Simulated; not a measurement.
All numbers below come from an electronic-structure code, DFT PBE, scalar-relativistic, plane waves, PAW. All cells share a 420 eV cutoff and Γ-centred k meshes spaced at most about 0.3 Å⁻¹ (about 0.25 or finer for metals, 2π included). No spin polarisation.

Each guess is relaxed in cell and atoms at zero pressure, on a coarse mesh first where it starts far from rest and then on a converged one. The steps can't lower the symmetry of the start, but it can rise. Energies are static (0 K, no zero-point motion).

Two unrelaxed guesses for Al3SiNi:

A. (collinear spin from parallel moments)

```cif
data_structure
_symmetry_space_group_name_H-M 'P4mm'
_symmetry_Int_Tables_number 99
_cell_length_a 4.4005
_cell_length_b 4.4005
_cell_length_c 4.1422
_cell_angle_alpha 90.000
_cell_angle_beta 90.000
_cell_angle_gamma 90.000
_cell_volume 80.21
loop_
_atom_site_label
_atom_site_type_symbol
_atom_site_symmetry_multiplicity
_atom_site_Wyckoff_symbol
_atom_site_fract_x
_atom_site_fract_y
_atom_site_fract_z
_atom_site_occupancy
Al1 Al 2 c 0.50000 0.00000 0.62086 1
Al2 Al 1 b 0.50000 0.50000 0.39362 1
Si1 Si 1 b 0.50000 0.50000 0.86578 1
Ni1 Ni 1 a 0.00000 0.00000 0.04776 1
```

B. (collinear spin from parallel moments)

```cif
data_structure
_symmetry_space_group_name_H-M 'Pm-3m'
_symmetry_Int_Tables_number 221
_cell_length_a 4.1593
_cell_length_b 4.1593
_cell_length_c 4.1593
_cell_angle_alpha 90.000
_cell_angle_beta 90.000
_cell_angle_gamma 90.000
_cell_volume 71.96
loop_
_atom_site_label
_atom_site_type_symbol
_atom_site_symmetry_multiplicity
_atom_site_Wyckoff_symbol
_atom_site_fract_x
_atom_site_fract_y
_atom_site_fract_z
_atom_site_occupancy
Al1 Al 3 d 0.50000 0.00000 0.00000 1
Si1 Si 1 b 0.50000 0.50000 0.50000 1
Ni1 Ni 1 a 0.00000 0.00000 0.00000 1
```

Question: Which guess leads to the lower structure, and by how much?

Answer: A ends lower, by 69 meV/atom. A: P4mm at 16.0 Å³/atom → P4mm at 17.8 Å³/atom; B: Pm-3m at 14.4 Å³/atom → Pm-3m (antiperovskite type) at 17.9 Å³/atom. Counting Al or Ni atoms around Si (for each partner element, those within 1.25 times its shortest distance or 1.15 times the sum of covalent radii, where it is the nearest in units of that sum or under 1.3; the shortest distance is added where it is long for a bond), the end of A has Si 9 and the end of B has Si 12 from 3.2 Å. End of A. Conventional cell: a = 3.784 Å, c = 6.223 Å. Around Al on a site of symmetry 2mm lie 2 Ni at 2.44 Å, 2 Si at 2.66 Å and 6 Al at 2.68–2.71 Å; around Si lie 1 Al at 2.42 Å, 4 Al at 2.66 Å and 4 Ni at 2.70 Å; Ni is surrounded by 4 Al at 2.44 Å and 4 Si at 2.70 Å; 1 more site not described. End of B. Conventional cell: a = 4.470 Å. Al has 2 Ni at 2.23 Å, 4 Si at 3.16 Å and 8 Al at 3.16 Å; around Si lie 12 Al at 3.16 Å; Ni has 6 Al at 2.23 Å.

Ends held by symmetry can be saddle points. Even the lowest of the cells shown lies +0.11 eV/atom against the elements. Some structure types and database cells were kept out of the candidates from the start, so a known form may be missing.
